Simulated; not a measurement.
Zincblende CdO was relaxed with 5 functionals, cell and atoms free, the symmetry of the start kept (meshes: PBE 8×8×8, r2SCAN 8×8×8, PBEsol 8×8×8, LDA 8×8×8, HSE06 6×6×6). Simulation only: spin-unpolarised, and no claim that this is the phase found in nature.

The LDA result:
Space group F-43m (No. 216). a = 4.988 Å, b = 4.988 Å, c = 4.988 Å, α = 90.00°, β = 90.00°, γ = 90.00°

| atom | site | symmetry | x | y | z |
| --- | --- | --- | --- | --- | --- |
| Cd | 4a | -43m | 0.0000 | 0.0000 | 0.0000 |
| O | 4d | -43m | 0.2500 | 0.2500 | 0.7500 |

It is cubic, F-43m (No. 216); conventional cell a = 4.988 Å, 15.52 Å³ an atom. Cd is surrounded by 4 O at 2.16 Å; O is surrounded by 4 Cd at 2.16 Å.

Task: What lattice does HSE06 give?

Result: a = 5.075 Å; the volume differs by +5.3 % from LDA's. Around Cd lie 4 O at 2.20 Å; around O lie 4 Cd at 2.20 Å.

Task: What lattice does PBEsol give?

Result: a = 5.052 Å; the volume differs by +3.9 % from LDA's. Cd has 4 O at 2.19 Å; O has 4 Cd at 2.19 Å.

Task: Held at the r2SCAN cell, what mean stress do LDA and PBE find, and does its sign point to their own minimum?

Result: Yes. LDA -5.23 GPa, and its relaxed volume is -4.8 % from r2SCAN's; PBE +3.73 GPa, and its relaxed volume is +3.7 % from r2SCAN's. Compression counts positive, so a positive stress asks for a larger cell.

Wall-clock times with 2 atoms in the input: LDA single point, 1.2 s; PBE band structure, 1.5 s; PBEsol relaxation, 3.4 s; LDA relaxation, 4.5 s; r2SCAN relaxation, 5.3 s; PBE relaxation, 5.5 s; HSE06 relaxation, 42 s. They ran on 2 threads of AMD EPYC 7R43 (Zen 3). This isn't a like-for-like benchmark. The hosts were shared, and the program was a development build.
